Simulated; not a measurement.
Zn3As: from a trial structure to a relaxed crystal

The calculation used DFT PBE, scalar-relativistic, plane waves, PAW. Cutoff 420 eV, Γ-centred k mesh, Gaussian smearing, no spin polarisation in the final step.

The start puts Zn3As on the sites of a reported K3N cell (P6_3/mcm, No. 193), with As in place of N, Zn in place of K, at a guessed volume.

```xyz
8
Lattice="5.8617 0.0000 0.0000 -2.9308 5.0764 0.0000 0.0000 0.0000 5.7068" Properties=species:S:1:pos:R:3 pbc="T T T"
Zn    1.5240    0.0000    1.4267
Zn    0.7620    1.3199    4.2801
Zn   -0.7620    1.3199    1.4267
Zn    4.3376    0.0000    4.2801
Zn    2.1688    3.7565    1.4267
Zn   -2.1688    3.7565    4.2801
As    0.0000    0.0000    0.0000
As    0.0000    0.0000    2.8534
```

Cell and atoms relax at zero pressure; the relaxation can't lower the symmetry of the start. After a coarse first stage the cell is made exact in the group found at 0.06 Å.

Energies over the elements count from the elements' standard structures at the same level, with no empirical corrections.

Question: Describe the relaxed structure.

Answer: It keeps P6_3/mcm (No. 193), but not the shape of the type it started on. Conventional cell: a = 4.770 Å, c = 7.757 Å. Around Zn lie 4 Zn at 2.60 Å and 2 As at 2.63 Å; As has 6 Zn at 2.63 Å.

```xyz
8
Lattice="4.7697 0.0000 0.0000 -2.3848 4.1306 0.0000 0.0000 0.0000 7.7567" Properties=species:S:1:pos:R:3 pbc="T T T"
Zn    1.7803    0.0000    1.9392
Zn    0.8901    1.5418    5.8176
Zn   -0.8901    1.5418    1.9392
Zn    2.9894    0.0000    5.8176
Zn    1.4947    2.5889    1.9392
Zn   -1.4947    2.5889    5.8176
As    0.0000    0.0000    0.0000
As    0.0000    0.0000    3.8784
```

Question: What are its volume, energy, density and gap?

Answer: The volume per atom is 19.10 Å³. The density is 5.89 g/cm³ and the energy over the elements is 0.08 eV/atom. The gap on the 12×12×6 mesh is 0 eV (a metal).

The final run used a 12×12×6 mesh on its 8-atom cell and 0.10 eV smearing. The k mesh leaves about 4 meV/atom of noise in metals. A structure relaxed within its symmetry needn't be a true minimum.

Cost: 4 runs of about 9.2 core-minutes in all, on Arm Neoverse V2 (shared hosts).